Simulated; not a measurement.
HgO:

```
CELL_PARAMETERS angstrom
3.38139 0.00000 0.00000
0.00000 3.38139 0.00000
0.00000 0.00000 3.38139
ATOMIC_POSITIONS crystal
Hg 0.50000 0.50000 0.50000
O 0.00000 0.00000 0.00000
```

The cell was built by a generator and needn't be a form met in nature.

```yaml
Program: an electronic-structure code
Task: relaxation of cell and atoms
Functional: PBE
Potentials_or_basis: built-in PAW
Cutoff: "420 eV (not typed: the program's choice for these potentials)"
k_mesh: 8 × 8 × 8
Occupations: fermi-dirac, width 0.05 eV
Spin: no spin polarisation
```

At the start: volume 19.33 Å³/atom.

Q: Where does the relaxation end?

A: It ends after 8 steps and the volume is 13.77 Å³/atom (-28.7 %); space group Pm-3m (No. 221, to 0.05 Å).

Step by step:
```tsv
step	energy change (eV)	largest force (eV/Å)	volume (Å³)
1	0.0000	0.0000	38.66
2	-0.5217	0.0000	33.28
3	-0.8121	0.0000	28.42
4	-0.8217	0.0000	27.53
5	-0.8216	0.0000	27.66
6	-0.8140	0.0000	27.66
7	-0.8145	0.0000	27.55
8	-0.8142	0.0000	27.55
```

Final structure:
```xyz
2
Lattice="3.0201 0.0000 0.0000 0.0000 3.0201 0.0000 0.0000 0.0000 3.0201" Properties=species:S:1:pos:R:3 pbc="T T T"
Hg    1.5101    1.5101    1.5101
O     0.0000    0.0000    0.0000
```

Caveat: the volume moved by over 15 %; the plane-wave basis is chosen anew once the cell has moved, so the energies of steps on either side of that aren't comparable; the pressure holds a Pulay correction of +0.5 GPa for the finite cutoff.

Cost: the PBE cell relaxation behind this (2 atoms in its input) needed 4.7 s (wall time) on 2 threads of Arm Neoverse V2, with a peak memory of 0.3 GiB. The command was `dft run input.yaml --threads 2 --pin off --max-ram 5632MiB --backend cpu --events-out ev --progress --plain --runs-dir out`. The host was shared, and the program was a development build.
